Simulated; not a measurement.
The calculation used an electronic-structure code, DFT PBE, scalar-relativistic, plane waves, PAW. The final run on the 8-atom cell used 420 eV, a Γ-centred 6×6×6 mesh, 0.02 eV smearing and no spin polarisation.

Energies over the elements count from the elements' standard structures at the same level, with no fitted energy shifts.

Q: Suggest a trial structure for a cubic semiconductor made of Cd, S and Zn, with a gap near 1.7 eV, a formation energy near −0.77 eV/atom and about 22 Å³ per atom, in a cell of 8 atoms. Its symmetry should be P-43m (No. 215).

A: Zn₃CdS₄, space group P-43m (No. 215). Zn is surrounded by 4 S at 2.37 Å; around Cd lie 4 S at 2.53 Å; S has 3 Zn at 2.37 Å and 1 Cd at 2.53 Å.

```yaml
crystal:
  lattice:
    - [5.56392, 0.00000, 0.00000]
    - [0.00000, 5.56392, 0.00000]
    - [0.00000, 0.00000, 5.56392]
  atoms:
    - { symbol: Zn, position: [0.50000, 0.00000, 0.50000] }
    - { symbol: Zn, position: [0.50000, 0.50000, 0.00000] }
    - { symbol: Zn, position: [0.00000, 0.50000, 0.50000] }
    - { symbol: Cd, position: [0.00000, 0.00000, 0.00000] }
    - { symbol: S, position: [0.73783, 0.26217, 0.73783] }
    - { symbol: S, position: [0.26217, 0.26217, 0.26217] }
    - { symbol: S, position: [0.73783, 0.73783, 0.26217] }
    - { symbol: S, position: [0.26217, 0.73783, 0.73783] }
```

| Property | Result |
| --- | --- |
| Volume per atom | 21.53 Å³ |
| Density | 4.21 g/cm³ |
| Energy over the elements | −0.766 eV/atom |
| Gap on the 6×6×6 mesh of the 8-atom cell | 1.68 eV |

It was reached by relaxing an invented guess, and it needn't be the stable form of this composition. The answer needn't be unique; the calculation gave this one.

Kohn–Sham gaps at this level usually fall short of measured ones. The reference form of S is held partly by dispersion forces, which this level lacks. A structure relaxed within its symmetry needn't be a true minimum.

Of two of the runs behind this (PBE cell relaxation; inputs of 8 atoms), the shorter took 10 s of wall time and the longer 33 s, on one thread of Intel Xeon Platinum 8259CL (Skylake/Cascade Lake). Launch command: `dft run input.yaml --threads 1 --pin off --max-ram 2560MiB --backend cpu --events-out ev --progress --plain --runs-dir out`. The hosts were shared, and the program was a development build.
